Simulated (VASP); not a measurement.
**BeSe in VASP: one cell, several levels of theory**

Aim: gap, levels, forces and stress of BeSe (zincblende), under -4.0 % biaxial strain in x and y, free along z at fixed geometry. Runs: PBE, r2SCAN. The results are then set beside those of the unnamed code for the same cell.

The runs shown are made with VASP 6.6.1. PAW datasets, plane waves. (Simulation; spin polarisation is off.)

## Step 1: Starting point

The cell comes from an earlier relaxation with r2SCAN in another program, then strained, with the atoms relaxed again.

The symmetry is I-4m2 (No. 119, tetragonal); a = 3.504 Å, c = 5.316 Å in the conventional setting, 16.32 Å³ an atom. Around Be lie 4 Se at 2.20 Å; around Se lie 4 Be at 2.20 Å.

Coordinates:

```cif
data_structure
_symmetry_space_group_name_H-M 'I-4m2'
_symmetry_Int_Tables_number 119
_cell_length_a 3.5041
_cell_length_b 3.5041
_cell_length_c 5.3162
_cell_angle_alpha 90.000
_cell_angle_beta 90.000
_cell_angle_gamma 90.000
_cell_volume 65.28
loop_
_atom_site_label
_atom_site_type_symbol
_atom_site_symmetry_multiplicity
_atom_site_Wyckoff_symbol
_atom_site_fract_x
_atom_site_fract_y
_atom_site_fract_z
_atom_site_occupancy
Be1 Be 2 a 0.00000 0.00000 0.00000 1
Se1 Se 2 d 0.50000 0.00000 0.25000 1
```

## Step 2: PBE

The input, INCAR:

```
ENCUT = 520.000000
SIGMA = 0.020000
EDIFF = 1.00e-07
GGA = PE
PREC = Accurate
IBRION = -1
ISIF = 2
ISMEAR = -1
NBANDS = 11
NELM = 120
NSW = 0
LASPH = .TRUE.
LCHARG = .FALSE.
LWAVE = .FALSE.
LREAL = .FALSE.
```

The input, KPOINTS:

```
KPOINTS created by Atomic Simulation Environment
0
Gamma
8 8 8
0 0 0
```

The input, KPOINTS_OPT:

```
special points
7
Reciprocal
0.0000000000 0.0000000000 0.0000000000 1
-0.5000000000 -0.5000000000 0.0000000000 1
-0.3750000000 -0.3750000000 0.2500000000 1
-0.3750000000 0.0000000000 0.3750000000 1
0.0000000000 0.0000000000 0.5000000000 1
-0.5000000000 -0.2500000000 0.2500000000 1
0.0000000000 0.5000000000 0.5000000000 1
```

The input, POSCAR:

```
Be Se
 1.0000000000000000
     0.0000000000000000    2.4777939595000000    2.6581000041000000
     2.4777939595000000    0.0000000000000000    2.6581000041000000
     2.4777939595000000    2.4777939595000000    0.0000000000000000
 Be  Se
   1   1
Cartesian
  0.0000000000000000  0.0000000000000000  0.0000000000000000
  1.2388969797500000  1.2388969797500000  1.3290500020500000
```

The run uses the recommended PBE PAW datasets (8 valence electrons a neutral cell).

Run with:

```sh
mpirun -np 1 vasp_std
```

Standard output, without the iteration lines:

```text
POSCAR found type information on POSCAR BeSe
 POSCAR found :  2 types and       2 ions
 LDA part: xc-table for (Slater+PW92), standard interpolation
 POSCAR, INCAR and KPOINTS ok, starting setup
 FFT: planning ... GRIDC
 FFT: planning ... GRID_SOFT
 FFT: planning ... GRID
 WAVECAR not read
 entering main loop
 Start KPOINTS_OPT (optional k-point list driver)
k-point batch [1-7\7]
```

OSZICAR:

```text
N       E                     dE             d eps       ncg     rms          rms(c)
DAV:   1     0.219397342921E+02    0.21940E+02   -0.37547E+03  1298   0.614E+02
DAV:   2    -0.770022893435E+01   -0.29640E+02   -0.28449E+02  1676   0.109E+02
DAV:   3    -0.893230548854E+01   -0.12321E+01   -0.12297E+01  1679   0.231E+01
DAV:   4    -0.893741657653E+01   -0.51111E-02   -0.51106E-02  1563   0.169E+00
DAV:   5    -0.893743150304E+01   -0.14927E-04   -0.14926E-04  1639   0.949E-02    0.358E+00
DAV:   6    -0.883332763882E+01    0.10410E+00   -0.56404E-02  1552   0.127E+00    0.222E+00
DAV:   7    -0.879368300625E+01    0.39645E-01   -0.10307E-01  1617   0.169E+00    0.265E-01
DAV:   8    -0.879490234298E+01   -0.12193E-02   -0.34002E-03  1448   0.357E-01    0.274E-02
DAV:   9    -0.879495558194E+01   -0.53239E-04   -0.38775E-05  1801   0.435E-02    0.222E-02
DAV:  10    -0.879497207585E+01   -0.16494E-04   -0.21484E-05  1457   0.290E-02    0.682E-03
DAV:  11    -0.879497221232E+01   -0.13647E-06   -0.33303E-07  1699   0.398E-03    0.978E-04
DAV:  12    -0.879497233691E+01   -0.12459E-06   -0.11000E-07  1517   0.212E-03    0.574E-04
DAV:  13    -0.879497232869E+01    0.82161E-08   -0.20483E-09   874   0.310E-04
   1 F= -.87949723E+01 E0= -.87949723E+01  d E =-.699297E-12
       N       E                     dE             ncg
DAV:   1     0.127581367735E+04   -0.18777E+04      154
DAV:   2     0.105693700692E+04   -0.21888E+03      197
DAV:   3     0.104797409273E+04   -0.89629E+01      212
DAV:   4     0.104794362880E+04   -0.30464E-01      184
DAV:   5     0.104794353239E+04   -0.96408E-04      214
DAV:   6     0.104794353207E+04   -0.32236E-06      181
DAV:   7     0.104794353206E+04   -0.21139E-08      222
```

The lines after F= are the extra pass for the points of KPOINTS_OPT, at fixed density; their E is not a total energy.

From OUTCAR:

```text
k-points           NKPTS =     59   k-points in BZ     NKDIM =     59   number of bands    NBANDS=     11

   NELECT =       8.0000    total number of electrons

   dimension x,y,z NGX =    28 NGY =   28 NGZ =   28
   dimension x,y,z NGXF=    56 NGYF=   56 NGZF=   56

  energy-cutoff  :      520.00
  volume of cell :       32.64
      direct lattice vectors                 reciprocal lattice vectors
     0.000000000  2.477793960  2.658100004    -0.201792404  0.201792404  0.188104285
     2.477793960  0.000000000  2.658100004     0.201792404 -0.201792404  0.188104285
     2.477793960  2.477793960  0.000000000     0.201792404  0.201792404 -0.188104285

 k-points in reciprocal lattice and weights: KPOINTS created by Atomic Simulation Env
   0.00000000  0.00000000  0.00000000       0.002
   0.12500000  0.00000000  0.00000000       0.016
   0.25000000  0.00000000  0.00000000       0.016
   0.37500000  0.00000000  0.00000000       0.016
   0.50000000  0.00000000  0.00000000       0.008
   0.12500000  0.12500000  0.00000000       0.004
   0.25000000  0.12500000  0.00000000       0.016
   0.37500000  0.12500000  0.00000000       0.016
[... 51 more k-points ...]

 E-fermi :   4.3661

 k-point     1 :       0.0000    0.0000    0.0000
  band No.  band energies     occupation
      1     -10.3059      2.00000
      2       3.4679      2.00000
      3       3.9186      2.00000
      4       3.9186      2.00000
      5       8.4146      0.00000
      6       8.7554      0.00000
      7       8.7554      0.00000
      8       8.8948      0.00000
      9      15.4312      0.00000
     10      16.0510      0.00000
     11      17.2429      0.00000

 k-point     2 :       0.1250    0.0000    0.0000
  band No.  band energies     occupation
      1     -10.1419      2.00000
      2       2.3848      2.00000
      3       3.3768      2.00000
      4       3.7317      2.00000
      5       8.4371      0.00000
      6       9.1307      0.00000
      7       9.2017      0.00000
      8      10.1481      0.00000
      9      14.7230      0.00000
     10      16.0557      0.00000
     11      16.1860      0.00000

 k-point     3 :       0.2500    0.0000    0.0000
  band No.  band energies     occupation
      1      -9.6931      2.00000
      2       0.2239      2.00000
      3       2.8450      2.00000
      4       3.3687      2.00000
      5       8.2611      0.00000
      6       9.7026      0.00000
      7       9.7988      0.00000
      8      12.3962      0.00000
      9      14.7978      0.00000
     10      15.3875      0.00000
     11      16.1606      0.00000

 k-point     4 :       0.3750    0.0000    0.0000
  band No.  band energies     occupation
      1      -9.1323      2.00000
      2      -1.5147      2.00000
      3       2.4367      2.00000
      4       3.0843      2.00000
      5       8.0781      0.00000
      6       9.7705      0.00000
      7      10.0469      0.00000
      8      13.7479      0.00000
      9      16.0306      0.00000
     10      16.3479      0.00000
     11      17.0911      0.00000

 k-point     5 :       0.5000    0.0000    0.0000
  band No.  band energies     occupation
      1      -8.8463      2.00000
      2      -2.2085      2.00000
      3       2.2884      2.00000
      4       2.9823      2.00000
      5       7.9997      0.00000
      6       9.7309      0.00000
      7      10.0318      0.00000
      8      13.9294      0.00000
      9      17.3445      0.00000
     10      17.9875      0.00000
     11      18.7377      0.00000

 k-point     6 :       0.1250    0.1250    0.0000
  band No.  band energies     occupation
      1     -10.1099      2.00000
      2       2.3678      2.00000
      3       3.3181      2.00000
      4       3.3181      2.00000
      5       8.3778      0.00000
      6       9.7489      0.00000
      7       9.7489      0.00000
      8       9.7770      0.00000
      9      13.1868      0.00000
     10      16.5643      0.00000
     11      17.5599      0.00000

 k-point     7 :       0.2500    0.1250    0.0000
  band No.  band energies     occupation
      1      -9.7743      2.00000
      2       0.8588      2.00000
      3       2.7065      2.00000
      4       2.8674      2.00000
      5       8.5992      0.00000
      6       9.6876      0.00000
      7      10.6349      0.00000
      8      11.0794      0.00000
      9      13.5517      0.00000
     10      17.0166      0.00000
     11      17.0392      0.00000

 k-point     8 :       0.3750    0.1250    0.0000
  band No.  band energies     occupation
      1      -9.2458      2.00000
      2      -0.8728      2.00000
      3       2.0122      2.00000
      4       2.6239      2.00000
      5       8.8781      0.00000
      6       9.5079      0.00000
      7      10.9999      0.00000
      8      12.3518      0.00000
      9      15.7020      0.00000
     10      16.8011      0.00000
     11      17.3947      0.00000

 k-point     9 :       0.5000    0.1250    0.0000
  band No.  band energies     occupation
      1      -8.8155      2.00000
      2      -1.9382      2.00000
      3       1.5263      2.00000
      4       2.6609      2.00000
      5       8.9745      0.00000
      6       9.4136      0.00000
      7      10.7690      0.00000
      8      14.0159      0.00000
      9      16.2727      0.00000
     10      18.0738      0.00000
     11      18.0969      0.00000

 k-point    10 :      -0.3750    0.1250    0.0000
  band No.  band energies     occupation
      1      -8.8729      2.00000
      2      -1.7855      2.00000
      3       1.3801      2.00000
      4       2.9522      2.00000
      5       9.0002      0.00000
      6       9.7162      0.00000
      7      10.4274      0.00000
      8      13.6472      0.00000
      9      15.8437      0.00000
     10      16.3622      0.00000
     11      18.9495      0.00000

 k-point    11 :      -0.2500    0.1250    0.0000
  band No.  band energies     occupation
      1      -9.3564      2.00000
      2      -0.4894      2.00000
      3       1.6219      2.00000
      4       3.3910      2.00000
      5       8.9886      0.00000
      6       9.9597      0.00000
      7      10.1219      0.00000
      8      12.1414      0.00000
      9      14.4438      0.00000
     10      16.3376      0.00000
     11      18.0981      0.00000

[... the tables of k-points 12 to 59 left out ...]

  Total        1.5375792      1.5375792      0.2154085      0.0000000     -0.0000000      0.0000000
  in kB       75.4773056     75.4773056     10.5740569      0.0000000     -0.0000000      0.0000000
  external PRESSURE =      53.8428894 kB  Pullay stress =       0.0000000 kB

 POSITION                                       TOTAL-FORCE (eV/Angst)
 -----------------------------------------------------------------------------------
      0.00000      0.00000      0.00000        -0.000000     -0.000000      0.000000
      1.23890      1.23890      1.32905         0.000000      0.000000     -0.000000
 -----------------------------------------------------------------------------------
    total drift:                                0.000000      0.000000      0.000000

  FREE ENERGIE OF THE ION-ELECTRON SYSTEM (eV)
  ---------------------------------------------------
  free  energy   TOTEN  =        -8.7949723287 eV

  energy  without entropy=       -8.7949723287  energy(sigma->0) =       -8.79497233
```

Hardware: 1 MPI rank of Intel Xeon Platinum 8488C, shared host.

The levels at the points of KPOINTS_OPT are read from vasprun.xml.

Levels at the named points, in eV from the top of band v (v: the last filled band by count, c: the next):

```
point    v−1      v     c   c+1
    Γ   0.00   0.00  4.50  4.84
    X  -2.57  -2.57  2.75  4.48
    U  -4.34  -2.10  4.01  7.42
    K  -4.41  -2.68  3.36  6.44
    L  -1.63  -0.94  4.08  5.81
    W  -4.08  -3.65  6.21  7.41
```

Gap with PBE: 2.22 eV, valence top at Γ, conduction bottom at (0.00, 0.50, 0.50). Least direct gap: 4.50 eV. The pressure is 5.38 GPa; the forces vanish within 0.01 eV/Å.

(Continued in part 2 of 2.)

Wall times with 2 atoms in the input: PBE single point, 18 s; r2SCAN single point, 65 s. They ran on one MPI rank of Intel Xeon Platinum 8488C. This isn't a like-for-like benchmark. The machines were shared with other jobs.
